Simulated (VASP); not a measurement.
Set up this calculation in VASP 6.6.1, as the native input.

```yaml
Task: relaxation of cell and atoms
Functional: PBE
Potentials_or_basis: VASP PAW PBE potentials, release 64 (Be, S)
Cutoff: 600 eV
k_mesh: 6 × 6 × 6
Occupations: gaussian, width 0.02 eV
Spin: no spin polarisation
Dipole_correction: no
Further_INCAR_settings: ALGO = Normal; EDIFF = 1e-06; IBRION = 2; EDIFFG = -0.01; NSW = 100; ISIF = 3
```

The structure of BeS lies in POSCAR:

```
BeS
1.0
    4.7875264800      2.7640797020      1.1182193540
   -4.7875264800      2.7640797020      1.1182193540
    0.0000000000     -5.5281594040      1.1182193540
Be S
3 3
Direct
    0.8120386376      0.2013315763      0.8120386376
    0.2013315763      0.8120386376      0.8120386376
    0.8120386376      0.8120386376      0.2013315763
    0.1799211088      0.1799211088      0.8147489308
    0.8147489308      0.1799211088      0.1799211088
    0.1799211088      0.8147489308      0.1799211088
```

The cell was built by a generator and needn't be a form met in nature.

The input as run:

INCAR

```
SYSTEM = BeS
PREC = Accurate
ENCUT = 600
EDIFF = 1E-6
ISMEAR = 0
SIGMA = 0.02
LREAL = .FALSE.
LASPH = .TRUE.
NELM = 100
ALGO = Normal
ISIF = 3
LWAVE = .FALSE.
LCHARG = .FALSE.
GGA = PE
IBRION = 2
NSW = 100
EDIFFG = -0.01
```

KPOINTS

```
regular mesh
0
G
  6 6 6
  0 0 0
```

Potentials or basis: VASP PAW PBE potentials, release 64 (Be, S).

The run is started by

```bash
$ cat potpaw_PBE.64/Be/POTCAR potpaw_PBE.64/S/POTCAR > POTCAR
$ mpirun -np 1 vasp_std > vasp.out
```

Results of the run:

```
Relaxed volume                         : 14.83 Å³/atom
Relaxed cell                           : a = 5.643 Å, b = 5.643 Å, c = 5.643 Å, α = 116.17°, β = 116.17°, γ = 116.17°
Space group after relaxing (to 0.05 Å) : R3m (No. 160)
Energy gained by relaxing              : 0.0 meV/atom
Ionic steps                            : 4
Pressure after relaxing                : 0.0 GPa
Largest force after relaxing           : 0.008 eV/Å
Band gap on the k mesh                 : 3.25 eV, indirect (least direct gap 4.04 eV)
```

Run time: 2.3 min on 1 thread of AMD EPYC 7R13 Processor (Zen 3) (shared host), peak memory 0.31 GiB.
